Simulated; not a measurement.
Zn started midway between two neighbours in zincblende BeSe, 65 atoms, charge +2

All numbers come from an electronic-structure code (PAW, plane waves, no spin–orbit coupling) at the single k point (¼, ¼, ¼) without its symmetry partners. The atoms were relaxed with PBEsol in a fixed cell; other functionals are single points on those atoms unless said otherwise. The valence top and gap of the host come from its small cell on a dense mesh, with the band extrema sought between the mesh points, lined up by the mean potential, PBEsol gap 2.47 eV, HSE06 gap 3.44 eV. The charge correction uses an assumed dielectric constant of 7.

Cell: a = 10.258 Å, b = 10.258 Å, c = 10.258 Å, α = 90.00°, β = 90.00°, γ = 90.00°.

Nearest atoms after relaxation, from the placed atom (for vacancies from the middle of the vacant sites): Se at 2.30 Å, Se at 2.41 Å, Se at 2.42 Å, Se at 2.42 Å, Be at 2.47 Å, Be at 3.54 Å, Be at 3.54 Å, Be at 3.55 Å.

Chemical potentials μ are those of reference phases of the elements at zero temperature by the same functional (the usual solids, diamond for C, grey Sn, and the molecules H2, N2, O2, F2, Cl2, Br2 and S8).

| functional | E(defect) − E(host) − Σ nμ + q·E_VBM (eV) | monopole (eV) | alignment (eV) | formation energy at E_F = VBM (eV) | moment (μB) | wall time, shared host |
| --- | --- | --- | --- | --- | --- | --- |
| PBEsol | 0.10 | 1.14 | 0.04 | 1.28 | 0 (no spin) | 13 s on NVIDIA GB300 (relaxation) |
| HSE06 | -0.61 | 1.14 | 0.05 | 0.58 | 0 (no spin) | 33 s on NVIDIA GB300 |

Q: How does the monopole term follow by hand for this cubic cell?

A: q²·α·e²/(4πε₀)/(2εL) with the Madelung constant α = 2.837 and e²/4πε₀ = 14.40 eV·Å: 4 × 2.837 × 14.40 / (2 × 7 × 10.258) = 1.14 eV.

HSE06 one-electron levels near the gap (the ten most localised at most), from the host's valence top, not corrected for the charge's images:

```tsv
level (eV)	spin	filling	atoms sharing it	element of the atom with most weight
-0.07	both	2.00	49.9	spread
-0.07	both	2.00	49.9	spread
3.27	both	0.00	11.7	Be
```

All elements are taken at their own reference at once; growth conditions shift these energies, within the limits that competing phases set.

One k point and a cell of this size can leave errors of several tenths of an eV in such numbers.
